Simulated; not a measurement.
BeZnO2 as one 4-atom ordering (P3m1) on the wurtzite lattice, relaxed with r2SCAN, was run in a plane-wave code under altered settings. All numbers are computed, without spin polarisation but where a row says otherwise.

```yaml
crystal:
  lattice:
    - [2.93292, 0.00000, 0.00000]
    - [-1.46646, 2.53998, 0.00000]
    - [0.00000, 0.00000, 4.95392]
  atoms:
    - { symbol: Be, position: [0.33333, 0.66667, 0.00886] }
    - { symbol: Zn, position: [0.66667, 0.33333, 0.51026] }
    - { symbol: O, position: [0.33333, 0.66667, 0.32857] }
    - { symbol: O, position: [0.66667, 0.33333, 0.90230] }
```

The base run's other keys:
```yaml
kpoints:
  mp_grid: { grid: [6, 6, 2] }
hamiltonian:
  xc: hse06
scf:
  occupations: { method: fixed }
  n_extra_bands: 5
```

It takes 17 iterations with 713 plane waves at 420 eV and 14 k points, and leaves a mean stress of +0.55 GPa. The gap over this mesh is 4.068 eV.

Outcomes, with energy and stress as changes against the base:
```csv
setting,outcome,ΔF (meV/atom),Δ mean stress (GPa),gap on the mesh (eV),iterations
"PBE hybrid, exx coeff 0.35, omega 0.5 1/Å",converged,–,-0.8,3.841,17
"PBE hybrid, exx coeff 0.15, unscreened",converged,–,+2.0,3.788,14
basis.ecutwfc: 40,refused,–,–,–,–
basis.ecutwfc: 120,"converged, warned",+37241,-52.6,2.168,18
```
A dash marks a value that wasn't obtained or can't be compared. Stress is positive in compression. The base's mesh is coarse for a hybrid, so its own values aren't converged.

- PBE hybrid, exx coeff 0.35, omega 0.5 1/Å. That is 35 % exact exchange, screened with ω = 0.5 1/Å, against HSE06's 25 % screened at 0.208 1/Å. The mean stress moves by -0.8 GPa and the gap on the mesh by -0.227 eV (to 3.841). Totals of different functionals aren't comparable.
- PBE hybrid, exx coeff 0.15, unscreened. That is 15 % exact exchange, at all ranges, against HSE06's 25 % screened at 0.208 1/Å. The mean stress moves by +2.0 GPa and the gap on the mesh by -0.280 eV (to 3.788). Totals of different functionals aren't comparable.
- basis.ecutwfc: 40. The program doesn't start. Error: inconsistent input (scf.n_extra_bands, basis.ecutwfc, kpoints): n_bands = 18 exceeds the smallest per-k basis n_pw = 16 (k-point 6, counted from 0 among those solved) — raise basis.ecutwfc or lower scf.n_extra_bands
- basis.ecutwfc: 120. 111 plane waves in place of 713. The free energy moves by +37241 meV an atom, the mean stress by -52.6 GPa and the gap on the mesh by -1.900 eV (to 2.168). The basis is too small: these are errors of the cutoff. Warned: cutoff below recommended.

The program warns that its thresholds are loose for a hybrid's stress.

The meshes of the hybrids are coarse, so their gaps aren't converged to the digits shown.

Timing: 4 of the runs behind this (inputs of 4 atoms) took 3.1 to 8.1 s of wall time each, on 4 threads (processor not recorded). Among them: HSE06 single point, 8 s. Launch command: `dft run input.yaml --threads 4 --pin off --max-ram 3686MiB --backend cpu --events-out ev --progress --plain --runs-dir out`. The program was a development build.
